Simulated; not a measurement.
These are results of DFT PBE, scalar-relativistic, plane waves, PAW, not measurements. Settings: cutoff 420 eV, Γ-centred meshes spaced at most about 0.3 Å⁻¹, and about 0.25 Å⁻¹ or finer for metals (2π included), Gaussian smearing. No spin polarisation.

Each guess is relaxed in cell and atoms at zero pressure, on a coarse mesh first where it starts far from rest and then on a converged one. The steps can't lower the symmetry of the start, but it can rise. Energies are static (0 K, no zero-point motion).

Two unrelaxed guesses for Ta₂AlN₂:

A.

```yaml
crystal:
  lattice:
    - [4.21575, 0.00000, 0.00000]
    - [0.00000, 4.21575, 0.00000]
    - [0.00000, 0.00000, 4.43886]
  atoms:
    - { symbol: Ta, position: [0.00000, 0.50000, 0.86392] }
    - { symbol: Ta, position: [0.50000, 0.00000, 0.13608] }
    - { symbol: Al, position: [0.00000, 0.00000, 0.50000] }
    - { symbol: N, position: [0.00000, 0.00000, 0.18316] }
    - { symbol: N, position: [0.00000, 0.00000, 0.81684] }
```

B.

```yaml
crystal:
  lattice:
    - [3.60953, 0.00000, 0.00000]
    - [-1.80476, 3.12594, 0.00000]
    - [0.00000, 0.00000, 7.64158]
  atoms:
    - { symbol: Ta, position: [0.00000, 0.00000, 0.32272] }
    - { symbol: Ta, position: [0.00000, 0.00000, 0.67728] }
    - { symbol: Al, position: [0.00000, 0.00000, 0.00000] }
    - { symbol: N, position: [0.33333, 0.66667, 0.50000] }
    - { symbol: N, position: [0.66667, 0.33333, 0.50000] }
```

**Question.** Which guess leads to the lower structure, and by how much?

**Answer.** A ends lower, by 0.80 eV/atom. A: P-4m2 at 15.8 Å³/atom → P-4m2 at 17.3 Å³/atom; B: P6/mmm at 17.2 Å³/atom → P6/mmm at 15.6 Å³/atom. Counting N atoms around Al and Ta (those within 1.25 times the shortest such distance or 1.15 times the sum of covalent radii; a plus sign parts nearer from farther groups; the shortest distance is added where it is long for a bond), the end of A has Ta 2+2, Al 2 and the end of B has Ta 6, Al 12 from 4.4 Å. End of A. Conventional cell: a = 3.771 Å, c = 6.099 Å. Ta is surrounded by 2 N at 2.00 Å, 2 N at 2.55 Å, 4 Ta at 2.87 Å and 2 Al at 3.15 Å; Al is surrounded by 2 N at 1.86 Å and 4 Ta at 3.15 Å; N has 1 Al at 1.86 Å, 2 Ta at 2.00 Å, 1 N at 2.38 Å and 2 Ta at 2.55 Å. End of B. Conventional cell: a = 3.408 Å, c = 7.777 Å. Ta has 6 N at 2.32 Å, 1 Ta at 2.46 Å and 1 Al at 2.66 Å; Al is surrounded by 2 Ta at 2.66 Å; N is surrounded by 3 N at 1.97 Å and 6 Ta at 2.32 Å.

Ends held by symmetry can be saddle points. Neither end is the lowest form computed: that has space group I4/mmm (No. 139) and lies 0.61 eV/atom below the better end. Even the lowest of the cells shown lies +0.10 eV/atom against the elements. Spin–orbit coupling, which can matter for Ta, is left out. A magnetic state wasn't ruled out in cells without spin, among them P-4m2, P6/mmm. Some types were kept out of the candidates beforehand, so the set may lack a known form.
